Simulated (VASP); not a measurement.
Zr3Ge, 4 atoms in the cell. Symmetry: Fm-3m, No. 225, cubic system. Conventional cell: a = 6.888 Å, b = 6.888 Å, c = 6.888 Å, α = 90.00°, β = 90.00°, γ = 90.00°. Around Zr (site symmetry -43m) lie 4 Zr at 2.98 Å and 4 Ge at 2.98 Å. Zr (site symmetry m-3m) is surrounded by 8 Zr at 2.98 Å. Around Ge (site symmetry m-3m) lie 8 Zr at 2.98 Å. The cell was built by a generator and needn't be a form met in nature.

| Item | Value |
| --- | --- |
| Program | VASP 6.6.1 |
| Task | relaxation of cell and atoms |
| Functional | rev-vdW-DF2 |
| Potentials or basis | VASP PAW PBE potentials, release 64 (Zr_sv, Ge_d) |
| Cutoff | 600 eV |
| k mesh | 5 × 5 × 5 |
| Occupations | fermi-dirac, width 0.05 eV |
| Spin | no spin polarisation |
| Further INCAR settings | ALGO = Normal; EDIFF = 1e-06; IBRION = 2; EDIFFG = -0.01; NSW = 40; ISIF = 3 |

Potentials or basis: VASP PAW PBE potentials, release 64 (Zr_sv, Ge_d).

Launch:

```sh
$ cat potpaw_PBE.64/Zr_sv/POTCAR potpaw_PBE.64/Ge_d/POTCAR > POTCAR
$ mpirun -np 1 vasp_std > vasp.out
```

Hardware: 1 thread of Intel(R) Xeon(R) Platinum 8488C (Sapphire Rapids) (shared host).

Estimate the wall time of this run.

Wall time 4.5 min on 1 thread of Intel(R) Xeon(R) Platinum 8488C (Sapphire Rapids) (shared host), peak memory 0.58 GiB. Counts: scf iterations 34, k points 10, ion steps 3.
